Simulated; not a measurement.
The elements of this relaxed trial crystal are hidden behind letters.

```
lattice vectors (Å)
   4.5510    0.0000    0.0000
   0.0000    4.5510    0.0000
   0.0000    0.0000    7.9483
fractional positions
X 0.0000 0.0000 0.0000
Z 0.0000 0.0000 0.3326
Z 0.0000 0.5000 0.8340
Z 0.5000 0.0000 0.8340
Z 0.5000 0.5000 0.3358
Z 0.0000 0.0000 0.6674
Z 0.0000 0.5000 0.1660
Z 0.5000 0.0000 0.1660
Z 0.5000 0.5000 0.6642
Q 0.0000 0.5000 0.5000
Q 0.5000 0.0000 0.5000
Q 0.5000 0.5000 0.0000
```

All numbers below come from DFT PBE, scalar-relativistic, plane waves, PAW. Cutoff 420 eV, Γ-centred 8×8×6 mesh (12-atom cell), Gaussian smearing of 0.10 eV, no spin polarisation.

| Item | Value |
| --- | --- |
| Space group | P4/mmm (No. 123) |
| Conventional cell | a = 4.551 Å, c = 7.948 Å |
| Volume per atom | 13.72 Å³ |
| Density | 5.65 g/cm³ |
| Energy over the elements | −0.47 eV/atom |
| Gap on the 8×8×6 mesh of the 12-atom cell | 0 eV (a metal) |

Energies are uncorrected and count from the elements' standard states at the same level.

Task: X is a d-block element of period 4, Z is a p-block element of period 3 and Q is a d-block element of period 5. Which elements are they?

Result: X = Ti, Z = Si, Q = Mo, so the formula is TiSi8Mo3. Density times volume gives a mean mass of 5.65 × 13.72/1.6605 = 46.7 u per atom, and this set has 46.7 u. Around Ti lie 10 Si at 2.63–2.64 Å and 4 Mo at 3.22 Å; Si on a site of symmetry 4mm has 5 Si at 2.63–2.66 Å, 4 Mo at 2.64 Å, 1 Ti at 2.64 Å and 4 Si at 3.22 Å; around Mo on a site of symmetry mmm lie 10 Si at 2.62–2.65 Å and 4 Mo at 3.22 Å; 3 more sites not described. Other sets within the hints have nearly the same mass, so mass alone doesn't settle it; this one was computed.

A structure relaxed within its symmetry needn't be a true minimum.

Wall time of the runs with 12 atoms in the input, where recorded: PBE single point (2 runs), 18 to 60 s each; PBE cell relaxation (2 runs), 1.8 to 5 min each. They ran on one thread of Intel Xeon at 2.5 GHz (Skylake/Cascade Lake). Launch command: `dft run input.yaml --threads 1 --pin off --max-ram 2560MiB --backend cpu --events-out ev --progress --plain --runs-dir out`. Each time covers all that its run computed. The hosts were shared, so the times are rough. The program was a development build.
